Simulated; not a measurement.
Level of theory: DFT PBE, scalar-relativistic, plane waves, PAW. Settings: cutoff 420 eV, Γ-centred meshes spaced at most about 0.3 Å⁻¹, and about 0.25 Å⁻¹ or finer for metals (2π included), Gaussian smearing. Spin is collinear in cells that carry moments; the others ran without spin or lost their moments.

Each guess is relaxed in cell and atoms at zero pressure, on a coarse mesh first where it starts far from rest and then on a converged one. The steps can't lower the symmetry of the start, but it can rise. Energies are static (0 K, no zero-point motion).

Two unrelaxed guesses for ZrCl5:

A.

```
Zr Cl
1.0
     5.55879    0.00000    0.00000
     0.00000    5.55879    0.00000
     0.00000    0.00000    5.55879
Zr Cl
1 5
Direct
  0.00000 0.00000 0.00000
  0.78282 0.78282 0.78282
  0.21718 0.21718 0.78282
  0.21718 0.78282 0.21718
  0.78282 0.21718 0.21718
  0.50000 0.50000 0.50000
```

B.

```
Zr Cl
1.0
     0.00000    4.48089    4.48089
     4.48089    0.00000    4.48089
     4.48089    4.48089    0.00000
Zr Cl
1 5
Direct
  0.00000 0.00000 0.00000
  0.25000 0.25000 0.25000
  0.12500 0.62500 0.62500
  0.62500 0.62500 0.62500
  0.62500 0.12500 0.62500
  0.62500 0.62500 0.12500
```

Question: Where do they end, and which end is lower?

Answer: A ends lower, by 1.33 eV/atom. A: P-43m at 28.6 Å³/atom → P-43m at 53.0 Å³/atom; B: F-43m at 30.0 Å³/atom → F-43m at 20.6 Å³/atom. Counting Cl atoms around Zr (those within 1.25 times the shortest such distance or 1.15 times the sum of covalent radii, 1.27 where that leaves under three; the shortest distance is added where it exceeds 1.18 times the sum of covalent radii), the end of A has Zr 4 and the end of B has Zr 16 from 3.3 Å. End of A. Conventional cell: a = 6.824 Å. Around Zr lie 4 Cl at 2.33 Å; Cl on a site of symmetry 3m has 1 Zr at 2.33 Å and 1 Cl at 3.58 Å; Cl on a site of symmetry -43m is surrounded by 4 Cl at 3.58 Å (long against the sum of covalent radii). End of B. Conventional cell: a = 7.908 Å. Zr is surrounded by 16 Cl at 3.28–3.42 Å; Cl on a site of symmetry -43m has 12 Cl at 3.28 Å and 4 Zr at 3.42 Å; Cl on a site of symmetry 3m is surrounded by 6 Cl at 2.79–2.80 Å, 3 Zr at 3.28 Å and 3 Cl at 3.28 Å.

Ends held by symmetry can be saddle points. Weakly bound directions are ill-defined at this level, which has no dispersion term (P-43m), and this can change margins and order among such cells. In F-43m an odd number of electrons in the primitive cell allows no gap without spin; a larger cell or a magnetic state could open one. A magnetic state wasn't ruled out in cells without spin, among them F-43m. The magnetic state reached may not be the lowest. Some structure types and database cells were kept out of the candidates from the start, so a known form may be missing.
